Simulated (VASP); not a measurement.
# Fe: convergence, self-consistent run

Fe, Im-3m (no. 229), 1 atom in the cell. PBE; PAW potentials Fe (PBE set). VASP 6.6.1.

Wanted: energy within 1 meV/atom; forces within 0.005 eV/Å; pressure within 0.1 GPa.

POSCAR:
```
Fe
1.0
   -1.4430000000      1.4430000000      1.4430000000
    1.4430000000     -1.4430000000      1.4430000000
    1.4430000000      1.4430000000     -1.4430000000
Fe
1
Direct
    0.0000000000      0.0000000000      0.0000000000
```

## FFT grids and symmetry tolerance typed by hand

| FFT grids and symmetry tolerance typed by hand | Energy less reference (meV/atom) | Forces, largest deviation (eV/Å) | Pressure (GPa) | SCF iterations |
|---|---|---|---|---|
| default | 0.0 | 0.0000 | -9.95 | 15 |
| NGX, NGY, NGZ = 24, 24, 24 | 0.0 | 0.0000 | -9.95 | 15 |
| NGX, NGY, NGZ = 14, 14, 14 | 0.0 | 0.0000 | -9.96 | 15 |
| NGX, NGY, NGZ = 12, 12, 12 | 0.1 | 0.0000 | -9.96 | 15 |
| NGX, NGY, NGZ = 10, 10, 10 | -0.7 | 0.0000 | -9.99 | 15 |
| NGXF, NGYF, NGZF = 26, 26, 26 | 0.0 | 0.0000 | -9.96 | 15 |
| NGXF, NGYF, NGZF = 52, 52, 52 | 0.0 | 0.0000 | -9.95 | 15 |
| SYMPREC = 0.001 | 0.0 | 0.0000 | -9.95 | 15 |
| SYMPREC = 1e-08 | 0.0 | 0.0000 | -9.95 | 15 |
| EWALD_CUTOFF = 2.0 | -1590.7 | 0.0000 | -87.08 | 15 |
| EWALD_CUTOFF = 8.0 | 0.0 | 0.0000 | -9.95 | 15 |

Chosen: default.

## The input

INCAR:
```
  ALGO = Normal
  EDIFF = 1E-7
  ENCUT = 450
  ISIF = 2
  ISMEAR = 1
  ISPIN = 2
  LASPH = True
  LCHARG = False
  LMAXMIX = 4
  LORBIT = 11
  LREAL = False
  LWAVE = False
  MAGMOM = 3
  NELM = 100
  PREC = Accurate
  SIGMA = 0.1
```

KPOINTS:
```
k-points
0
Gamma
  11 11 11
```

Commands:
```
cat potpaw_PBE.64/Fe/POTCAR > POTCAR
mpirun -np 1 vasp_std > vasp.out
```

The chosen input took VASP 6.6.1 30 s on 1 core (AMD EPYC 7571), a shared host.

## An input that fails: an FFT grid typed too coarse

It runs to its end, but against the unchanged starting input it is off by 21.8 meV/atom in the energy, 0.0000 eV/Å in the forces, 0.54 GPa in the pressure.

Changes against the starting input:
```
+ NGX = 8
+ NGY = 8
+ NGZ = 8
```
